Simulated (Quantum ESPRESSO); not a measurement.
Runs of Quantum ESPRESSO 7.5 on TePd. The structure is cubic, space group Pm-3m (No. 221). Conventional cell: a = 3.631 Å, b = 3.631 Å, c = 3.631 Å, α = 90.00°, β = 90.00°, γ = 90.00°. Pd (site symmetry m-3m) is surrounded by 8 Te at 3.14 Å. Around Te (site symmetry m-3m) lie 8 Pd at 3.14 Å. Measurements of this composition are mostly on another form, of space group No. 194.

| level | form of the LDA correlation | gap on the mesh (eV) | pressure (GPa) | moment (μB) |
| --- | --- | --- | --- | --- |
| LDA+U | PZ81 | none | (b) | 0.00 |
| revPBE+U | - | none | -8.5 | 0.02 |
| PBEsol+U | - | none | -14.2 | (a) |
| PW91+U | - | none | -10.0 | 0.00 |
| RPBE+U | - | none | -8.0 | 0.02 |

Alike in all rows: task single point; potentials or basis unnamed-code NC SR PBE; spin collinear, ferromagnetic start; Pd d U = 4 eV; cell as given; k mesh 5 × 5 × 5; cutoff (eV) 1116; smearing gaussian 0.05 eV.

Fill in the values left out.

(a) 0.01; (b) -16.1.

Caveats: the potentials were made for another functional, which shifts forces and pressure; the U is typed as a test and isn't derived for this compound.

A k mesh can miss the band edges, and the runs leave out spin-orbit coupling on Pd, Te.

A gap of «none» marks a metal or a gap under the smearing width.

Runs at the PBE level aren't shown here.

Wall time of the runs with 2 atoms in the input: RPBE+U single point, 21 s; revPBE+U single point, 21 s; LDA+U single point, 26 s; PBEsol+U single point, 30 s; PW91+U single point, 30 s. They ran on 2 MPI ranks of Intel Xeon at 2.7 GHz. This isn't a like-for-like benchmark. The hosts were shared, so the times are rough.
